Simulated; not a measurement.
## Mg₂Ge: relaxation

The input file (plane waves):

```yaml
crystal:
  lattice:
    - [0.0, 3.27799, 3.27799]
    - [3.27799, 0.0, 3.27799]
    - [3.27799, 3.27799, 0.0]
  atoms:
    - { symbol: Mg, position: [0.25, 0.25, 0.25] }
    - { symbol: Mg, position: [0.75, 0.75, 0.75] }
    - { symbol: Ge, position: [0.0, 0.0, 0.0] }
  symmetry: { tolerance: 0.0003 }
kpoints:
  mp_grid: { grid: [8, 8, 8], shift: [0, 0, 0] }
magnetization:
  spin_polarized: false
scf:
  occupations: { method: cold, width: 0.0105 }
  lower_state_search: "off"
hamiltonian:
  pseudopotentials: { kind: paw }
  xc: pbe
basis:
  ecutwfc: 420
  fft_grid_basis: typed
relax:
  max_steps: 40
  cell: { p_target: 0.0 }
  f_tol: 0.03
output:
  forces: true
  stress: true
  eigenvalues: true
  bader: true
  populations: true
  elf: true
  write_potential: true
  volumetric_format: npy
  dos:
    e_range: [-12, 8]
    de: 0.05
    projected: { site_lists: { Ge: [Ge], Mg: [Mg] } }
  write_density: true
checkpoint:
  read: saved_state
```

The command:

```bash
dft run input.yaml --threads 2 --pin off --max-ram 2560MiB --backend cpu --events-out ev --progress --plain --runs-dir out
```

Origin of the cell: a known structure type with other elements, at an estimated volume, so it need not be a known compound.

The saved state is a converged single point of the same cell.

Steps («new basis» is an SCF on plane waves selected anew at the same cell):

```
step  ΔF (meV/atom)  max force component (eV/Å)  P (GPa)  volume (Å³)  SCF iterations   step was
   1            0.0                       0.000    -2.73        70.45               5   accepted
   2          -12.8                       0.000     0.25        65.85               5   accepted
   3          -12.9                       0.000    -0.03        66.21               3   accepted
   4          -12.8                       0.000    -0.02        66.21               5  new basis
```

Before:

Space group Fm-3m (No. 225); the run's cell has a = 4.636 Å, b = 4.636 Å, c = 4.636 Å, α = 60.00°, β = 60.00°, γ = 60.00°. Shortest distances: Ge–Mg 2.84 Å, Mg–Mg 3.28 Å.

After:

Space group Fm-3m (No. 225); the run's cell has a = 4.541 Å, b = 4.541 Å, c = 4.541 Å, α = 60.00°, β = 60.00°, γ = 60.00°. Shortest distances: Ge–Mg 2.78 Å, Mg–Mg 3.21 Å.

```xyz
3
Lattice="0.0000 3.2110 3.2110 3.2110 0.0000 3.2110 3.2110 3.2110 0.0000" Properties=species:S:1:pos:R:3 pbc="T T T"
Mg    1.6055    1.6055    1.6055
Mg    4.8164    4.8164    4.8164
Ge    0.0000    0.0000    0.0000
```

```
Free energy lowered by  : 12.8 meV/atom
Volume change           : -6.01 %
Final pressure          : -0.02 GPa
Relaxation steps listed : 4
Gap on the mesh         : 0.16 eV
```

Caveats: the relaxation held the start's symmetry, so the end may be a saddle point.

The run took 19 s on 2 threads of Intel(R) Xeon(R) Platinum 8488C (Sapphire Rapids), with other jobs on the host, peak memory 0.43 GiB, from a saved density.
